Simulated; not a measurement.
Strain and the gap of MgSnP2 (ordering on wurtzite)

An ordered 4-atom cell of MgSnP2 on the wurtzite lattice (P3m1), relaxed with r2SCAN. It is trigonal, P3m1 (No. 156); a = 4.135 Å, c = 6.794 Å in the conventional setting, 25.15 Å³ an atom. Mg has 4 P at 2.47–2.66 Å; Sn has 4 P at 2.43–2.62 Å; P has 3 Sn at 2.62 Å and 1 Mg at 2.66 Å; P has 1 Sn at 2.43 Å and 3 Mg at 2.47 Å.

The axes x, y and z are those of this cell:
```xyz
4
Lattice="4.1350 0.0000 0.0000 -2.0675 3.5810 0.0000 0.0000 0.0000 6.7945" Properties=species:S:1:pos:R:3 pbc="T T T"
Mg    0.0000    2.3873   -0.1668
Sn    2.0675    1.1937    3.5690
P     0.0000    2.3873    2.4900
P     2.0675    1.1937    5.9981
```

Unstrained: With HSE06 the gap is 0.323 eV and direct, at Γ. Meshes: HSE06 6×6×4. Strains are changes of length per length. After each strain the atoms were relaxed again with r2SCAN within the symmetry that the strain leaves, so tilts or polar shifts that break it weren't tested; points keep the names that they have in the unstrained zone. All values are calculated for a non-magnetic cell, which may be hypothetical.

Changes of the least gap in eV (an overlap counts as a negative gap):

| strain | volume change (%) | space group | HSE06 |
| --- | --- | --- | --- |
| epitaxial -0.5 % in the xy plane, free normal strain +0.32 % | -0.7 | P3m1 | +0.059 |
| uniaxial +0.5 % along z | +0.5 | P3m1 | -0.007 |
| isotropic -5.0 % on every length | -14.3 | P3m1 | +0.762 |

Epitaxial -0.5 % in the xy plane, free normal strain +0.32 %. HSE06: the gap goes from 0.323 to 0.382 eV (+0.059 eV); with HSE06 the top three valence levels at Γ, grouped 2+1 from the top over 700 meV, become 2+1 over 762 meV.

Uniaxial +0.5 % along z, other directions held. HSE06: the gap goes from 0.323 to 0.316 eV (-0.007 eV); with HSE06 the top three valence levels at Γ, grouped 2+1 from the top over 700 meV, become 2+1 over 733 meV.

Isotropic -5.0 % on every length. HSE06: the gap goes from 0.323 to 1.085 eV (+0.762 eV). For HSE06, dE_g/d ln V = -5.0 eV over this step.

Spin-orbit coupling is left out, which matters wherever the heavy atoms make up the band edges.

The meshes of the hybrids are coarse, so their gaps aren't converged to the digits shown.

The splittings at Γ are without spin-orbit coupling, which regroups them where it is of like size or larger.

Timing: 4 timed runs behind this (HSE06 single point; inputs of 4 atoms) took 5.3 to 8.3 min of wall time each, on 2 threads (processor not recorded). The program was a development build.
